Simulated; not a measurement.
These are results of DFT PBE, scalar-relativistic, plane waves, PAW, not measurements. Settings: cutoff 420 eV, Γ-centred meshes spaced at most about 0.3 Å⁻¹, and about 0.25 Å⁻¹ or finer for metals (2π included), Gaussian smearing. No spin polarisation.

Each guess is relaxed in cell and atoms at zero pressure, on a coarse mesh first where it starts far from rest and then on a converged one. The steps can't lower the symmetry of the start, but it can rise. Energies are static (0 K, no zero-point motion).

Two unrelaxed guesses for Al4Pt:

A.

```cif
data_structure
_symmetry_space_group_name_H-M 'F-43m'
_symmetry_Int_Tables_number 216
_cell_length_a 6.7716
_cell_length_b 6.7716
_cell_length_c 6.7716
_cell_angle_alpha 90.000
_cell_angle_beta 90.000
_cell_angle_gamma 90.000
_cell_volume 310.51
loop_
_atom_site_label
_atom_site_type_symbol
_atom_site_symmetry_multiplicity
_atom_site_Wyckoff_symbol
_atom_site_fract_x
_atom_site_fract_y
_atom_site_fract_z
_atom_site_occupancy
Al1 Al 16 e 0.35553 0.14447 0.35553 1
Pt1 Pt 4 b 0.50000 0.00000 0.00000 1
```

B.

```cif
data_structure
_symmetry_space_group_name_H-M 'P-6m2'
_symmetry_Int_Tables_number 187
_cell_length_a 4.2135
_cell_length_b 4.2135
_cell_length_c 4.9151
_cell_angle_alpha 90.000
_cell_angle_beta 90.000
_cell_angle_gamma 120.000
_cell_volume 75.57
loop_
_atom_site_label
_atom_site_type_symbol
_atom_site_symmetry_multiplicity
_atom_site_Wyckoff_symbol
_atom_site_fract_x
_atom_site_fract_y
_atom_site_fract_z
_atom_site_occupancy
Al1 Al 2 h 0.33333 0.66667 0.26400 1
Al2 Al 1 e 0.66667 0.33333 0.00000 1
Al3 Al 1 b 0.00000 0.00000 0.50000 1
Pt1 Pt 1 f 0.66667 0.33333 0.50000 1
```

Question: Which guess leads to the lower structure, and by how much?

Answer: B ends lower, by 0.42 eV/atom. A: F-43m at 15.5 Å³/atom → F-43m at 18.9 Å³/atom; B: P-6m2 at 15.1 Å³/atom → P-6m2 at 17.4 Å³/atom. Counting all near atoms (those within 1.25 times the shortest distance at each site; a plus sign parts nearer from farther groups; a slash parts the counts of unlike sites), the end of A has Al 6+3, Pt 12 and the end of B has Al 8/3+6/11, Pt 11. End of A. Conventional cell: a = 7.228 Å. Around Al lie 6 Al at 2.55–2.56 Å and 3 Pt at 3.00 Å; Pt is surrounded by 12 Al at 3.00 Å. End of B. Conventional cell: a = 4.295 Å, c = 5.455 Å. Al on a site of symmetry 3m is surrounded by 1 Al at 2.58 Å, 7 Al at 2.79–2.88 Å and 3 Pt at 2.87 Å; Al on a site of symmetry -6m2 is surrounded by 2 Pt at 2.73 Å and 6 Al at 2.79 Å; around Pt lie 3 Al at 2.48 Å and 8 Al at 2.73–2.87 Å; 1 more site not described.

Ends held by symmetry can be saddle points. Spin–orbit coupling, which can matter for Pt, is left out.
